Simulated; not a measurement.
# Be2N: competing structures

Theory: DFT PBE, scalar-relativistic, plane waves, PAW. All cells share a 420 eV cutoff and Γ-centred k meshes spaced at most about 0.3 Å⁻¹ (about 0.25 or finer for metals, 2π included). No spin polarisation.

Formation energies are uncorrected and refer to the elements' standard structures at the same level (N₂ as a molecule).

These are static total energies at zero pressure. The comparison covers the computed candidates alone. No dispersion correction is applied, so the spacing and binding between layers, chains or molecules are poorly described (R-3m at 8.3 Å³/atom, P4/mmm), and this can change margins and order among such cells. In R-3m at 8.3 Å³/atom, R-3m at 7.5 Å³/atom, Fm-3m, P4/mmm an odd number of electrons in the primitive cell allows no gap without spin; a larger cell or a magnetic state could open one.

Invented guesses were relaxed alike, and ends that match in structure were merged. ΔE counts from the first row. Coordination counts N atoms around Be (those within 1.25 times the shortest such distance or 1.15 times the sum of covalent radii; a plus sign parts nearer from farther groups). The ends were matched against large subsets of the Crystallography Open Database and the Materials Project, so a missing match doesn't prove that a structure is unreported.

| # | reached from | type and space group | atoms | Å³/atom | coordination | ΔE (meV/atom) | gap on mesh (eV) | in databases |
| --- | --- | --- | --- | --- | --- | --- | --- | --- |
| 1 | close-packed metal layers stacked AB, repeated with a shift to C | anti-cadmium chloride, R-3m (No. 166) | 3 | 8.3 | Be 3 | 0 | 0.00 | no match |
| 2 | SiO2 type (I-42d) | I-42d (No. 122) | 6 | 11.2 | Be 2 | 163 | 0.00 | no match |
| 3 | random cell | R-3m (No. 166) | 3 | 7.5 | Be 1+3 | 482 | 0.00 | no match |
| 4 | ScH2 type (Fm-3m) | anti-fluorite, Fm-3m (No. 225) | 3 | 7.2 | Be 4 | 574 | 0.00 | no match |
| 5 | random cell | P4/mmm (No. 123) | 3 | 10.8 | Be 1 | 1210 | 0.00 | no match |

The lowest: Space group R-3m (No. 166), trigonal, a = 2.660 Å, c = 12.207 Å. Be has 3 N at 1.73 Å; N is surrounded by 6 Be at 1.73 Å. Its energy over the elements is −0.39 eV/atom. It lies below the elements, which doesn't yet make it stable against other compounds or structures. An observed structure of this formula, if there is one, may be missing.

```
Be N
1.0
     1.32998    0.76787    4.06892
    -1.32998    0.76787    4.06892
     0.00000   -1.53573    4.06892
Be N
2 1
Direct
  0.73204 0.73204 0.73204
  0.26796 0.26796 0.26796
  0.00000 0.00000 0.00000
```

The second: Space group I-42d (No. 122), tetragonal, a = 4.061 Å, c = 8.143 Å. Be is surrounded by 2 N at 1.60 Å; N is surrounded by 4 Be at 1.60 Å. Counting N atoms around Be, the first has Be 3 and the second has Be 2. Cells relaxed within their symmetry can be saddle points. Some types were kept out of the candidates beforehand, so the set may lack a known form.
